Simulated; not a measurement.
These are results of DFT PBE, scalar-relativistic, plane waves, PAW, and for the lanthanide a 4f-in-core norm-conserving potential, in the program, not measurements. Several structures of NdAs were relaxed, and the powder pattern of one of them was computed from 10° to 70° in 2θ (λ = 1.5406 Å; lines under 1 % are left out).

Cu Kα1 powder pattern (kinematic, no thermal factors).
| 2θ (°) | relative intensity |
| --- | --- |
| 23.32 | 7 |
| 25.03 | 15 |
| 30.72 | 100 |
| 30.80 | 50 |
| 32.03 | 7 |
| 37.90 | 60 |
| 40.06 | 25 |
| 44.89 | 18 |
| 46.87 | 2 |
| 49.60 | 24 |
| 51.37 | 23 |
| 51.40 | 2 |
| 52.08 | 4 |
| 52.18 | 3 |
| 55.43 | 19 |
| 60.32 | 2 |
| 61.72 | 14 |
| 64.10 | 1 |
| 64.12 | 13 |
| 64.17 | 6 |
| 67.02 | 10 |

Task: Which structure gives it?
A.

```
Nd As
1.0
     0.00000    3.33824    3.33824
     3.33824    0.00000    3.33824
     3.33824    3.33824    0.00000
Nd As
1 1
Direct
  0.00000 0.00000 0.00000
  0.75000 0.75000 0.75000
```

B.

```
Nd As
1.0
     2.01770   -5.80093    0.00000
     2.01770    5.80093    0.00000
     0.00000    0.00000    4.49781
Nd As
2 2
Direct
  0.87282 0.12718 0.25000
  0.12718 0.87282 0.75000
  0.61737 0.38263 0.25000
  0.38263 0.61737 0.75000
```

C.

```
Nd As
1.0
     2.29142   -2.89886    0.00000
     2.29142    2.89886    0.00000
     0.00000    0.00000    3.86797
Nd As
1 1
Direct
  0.00000 0.00000 0.50000
  0.50000 0.50000 0.00000
```

Result: B. Its strongest line, at 2θ = 30.72°, has d = λ/(2 sin θ) = 2.908 Å and is the (1 1 1) reflection of the conventional Cmcm cell with a = 4.035 Å, b = 11.602 Å, c = 4.498 Å. The others have their strongest lines at 23.1° (A); 34.0° (C).

The cells needn't be stable.

The lanthanide is trivalent by construction, without f bands, f moments or other valences.
